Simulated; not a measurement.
Level of theory: DFT PBE, scalar-relativistic, plane waves, PAW. Settings: cutoff 420 eV, Γ-centred meshes spaced at most about 0.3 Å⁻¹, and about 0.25 Å⁻¹ or finer for metals (2π included), Gaussian smearing. Spin is collinear in cells that carry moments; the others ran without spin or lost their moments.

These are static total energies at zero pressure.

Two forms of VMoSe4 were relaxed alike.

A. (no moments)

Space group P2/m (No. 10). a = 5.750 Å, b = 3.315 Å, c = 7.346 Å, α = 90.00°, β = 90.31°, γ = 90.00°
```
atom  site  symmetry       x       y       z
   V    1a       2/m  0.0000  0.0000  0.0000
  Mo    1e       2/m  0.5000  0.5000  0.0000
  Se    2m         m  0.3238  0.0000  0.7747
  Se    2n         m  0.8390  0.5000  0.7788
```

B. (parallel moments up to 0.9 μB)

Space group P-6m2 (No. 187). a = 3.329 Å, b = 3.329 Å, c = 15.908 Å, α = 90.00°, β = 90.00°, γ = 120.00°
```tsv
atom	site	symmetry	x	y	z
V	1b	-6m2	0.0000	0.0000	0.5000
Mo	1a	-6m2	0.0000	0.0000	0.0000
Se	2h	3m.	0.3333	0.6667	0.1047
Se	2h	3m.	0.3333	0.6667	0.6007
```

Question: Which is lower in energy, and by how much?

Answer: B is lower, by 123 meV/atom. A has space group P2/m (No. 10), 23.3 Å³/atom and no gap on its mesh; B has space group P-6m2 (No. 187), 25.4 Å³/atom and a gap of 0.15 eV. Counting Se atoms around Mo and V (those within 1.25 times the shortest such distance or 1.15 times the sum of covalent radii, 1.27 where that leaves under three), A and B both have V 6, Mo 6. Their magnetic states differ too, which can make part of the margin. Both come from invented guesses.

No dispersion correction is applied, so the spacing and binding between layers, chains or molecules are poorly described (P2/m, P-6m2), and this can change margins and order among such cells. Kohn–Sham gaps at this level usually fall short of measured ones. In P2/m an odd number of electrons in the primitive cell allows no gap without spin; a larger cell or a magnetic state could open one. No Hubbard U is applied to the 3d shell of V. Another magnetic order may lie lower. Cells relaxed within their symmetry can be saddle points.
